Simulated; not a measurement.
Level of theory: DFT PBE, scalar-relativistic, plane waves, PAW. All cells share a 420 eV cutoff and Γ-centred k meshes spaced at most about 0.3 Å⁻¹ (about 0.25 or finer for metals, 2π included). No spin polarisation.

These are static total energies at zero pressure.

**Question.** Order these relaxed structures of TlO2 by energy, lowest first, with the energy over the lowest of them.
A.

```
CELL_PARAMETERS angstrom
3.76070 0.00000 0.00000
-1.88035 3.25687 0.00000
0.00000 0.00000 3.26588
ATOMIC_POSITIONS crystal
Tl 0.00000 0.00000 0.00000
O 0.33333 0.66667 0.50000
O 0.66667 0.33333 0.50000
```

B.

```
CELL_PARAMETERS angstrom
0.00000 2.73399 2.73399
2.73399 0.00000 2.73399
2.73399 2.73399 0.00000
ATOMIC_POSITIONS crystal
Tl 0.75000 0.75000 0.75000
O 0.50000 0.50000 0.50000
O 0.25000 0.25000 0.25000
```

C.

```
CELL_PARAMETERS angstrom
3.50398 0.00000 0.00000
-1.75199 3.03453 0.00000
0.00000 0.00000 4.00449
ATOMIC_POSITIONS crystal
Tl 0.00000 0.00000 0.00000
O 0.33333 0.66667 0.26286
O 0.66667 0.33333 0.73715
```

D.

```
CELL_PARAMETERS angstrom
3.43433 0.00000 0.00000
0.00000 4.24360 0.00000
0.00000 0.00000 4.49756
ATOMIC_POSITIONS crystal
Tl 0.00000 0.50000 0.00000
O 0.00000 0.00000 0.35209
O 0.00000 0.00000 0.64791
```

**Answer.** D (0 meV/atom), C (96 meV/atom), B (560 meV/atom), A (666 meV/atom). Forms: D Pmmm; C P-3m1; B F-43m; A AlB2 type, P6/mmm. Counting O atoms around Tl (those within 1.25 times the shortest such distance or 1.15 times the sum of covalent radii; a plus sign parts nearer from farther groups; the shortest distance is added where it exceeds 1.18 times the sum of covalent radii): D has Tl 4 from 2.6 Å; C has Tl 6; B has Tl 4+6; A has Tl 12 from 2.7 Å. D holds O–O pairs (shortest 1.33 Å, as in superoxide) (bonds between like non-metal atoms; other contacts aren't counted). All come from invented guesses.

Weakly bound directions are ill-defined at this level, which has no dispersion term (P-3m1), and this can change margins and order among such cells. These runs have no spin–orbit coupling, which can matter for Tl. In Pmmm, P-3m1, F-43m, P6/mmm an odd number of electrons in the primitive cell allows no gap without spin; a larger cell or a magnetic state could open one. A magnetic state wasn't ruled out in cells without spin, among them Pmmm, P-3m1, F-43m, P6/mmm. Cells relaxed within their symmetry can be saddle points. Some structure types and database cells were kept out of the candidates from the start, so a known form may be missing.
